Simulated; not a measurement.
The calculation used DFT PBE, scalar-relativistic, plane waves, PAW. Settings: cutoff 420 eV, Γ-centred meshes spaced at most about 0.3 Å⁻¹ (2π included), Gaussian smearing. No spin polarisation.

These are static total energies at zero pressure.

Two relaxed structures of Cd5Se2S3:

A.

```cif
data_structure
_symmetry_space_group_name_H-M 'I-4m2'
_symmetry_Int_Tables_number 119
_cell_length_a 4.2676
_cell_length_b 4.2676
_cell_length_c 30.1460
_cell_angle_alpha 90.000
_cell_angle_beta 90.000
_cell_angle_gamma 90.000
_cell_volume 549.03
loop_
_atom_site_label
_atom_site_type_symbol
_atom_site_symmetry_multiplicity
_atom_site_Wyckoff_symbol
_atom_site_fract_x
_atom_site_fract_y
_atom_site_fract_z
_atom_site_occupancy
Cd1 Cd 4 e 0.50000 0.50000 0.09596 1
Cd2 Cd 4 e 0.00000 0.00000 0.20187 1
Cd3 Cd 2 a 0.00000 0.00000 0.00000 1
Se1 Se 4 f 0.00000 0.50000 0.35108 1
S1 S 2 d 0.50000 0.00000 0.25000 1
S2 S 4 f 0.50000 0.00000 0.45209 1
```

B.

```cif
data_structure
_symmetry_space_group_name_H-M 'I-4m2'
_symmetry_Int_Tables_number 119
_cell_length_a 4.2678
_cell_length_b 4.2678
_cell_length_c 30.1243
_cell_angle_alpha 90.000
_cell_angle_beta 90.000
_cell_angle_gamma 90.000
_cell_volume 548.68
loop_
_atom_site_label
_atom_site_type_symbol
_atom_site_symmetry_multiplicity
_atom_site_Wyckoff_symbol
_atom_site_fract_x
_atom_site_fract_y
_atom_site_fract_z
_atom_site_occupancy
Cd1 Cd 4 e 0.50000 0.50000 0.39393 1
Cd2 Cd 2 b 0.50000 0.50000 0.00000 1
Cd3 Cd 4 e 0.50000 0.50000 0.20212 1
Se1 Se 4 f 0.00000 0.50000 0.05303 1
S1 S 4 f 0.50000 0.00000 0.15415 1
S2 S 2 c 0.00000 0.50000 0.25000 1
```

Question: Which placement of the atoms is lower in energy, and by how much?

Answer: They are level within the accuracy (under 1 meV/atom apart). The two share one framework of sites and differ in which element sits where. A has Se and S ordered on zinc blende sites, space group I-4m2 (No. 119), 27.5 Å³/atom and a gap of 0.76 eV on its mesh; B has Se and S ordered on zinc blende sites, space group I-4m2 (No. 119), 27.4 Å³/atom and a gap of 0.74 eV. Counting S or Se atoms around Cd (for each partner element, those within 1.25 times its shortest distance or 1.15 times the sum of covalent radii, where it is the nearest in units of that sum or under 1.3), A and B both have Cd 4. Both come from invented guesses. Shaken at random and relaxed again, A came back.

Kohn–Sham gaps at this level usually fall short of measured ones. Cells without such a test can be saddle points.
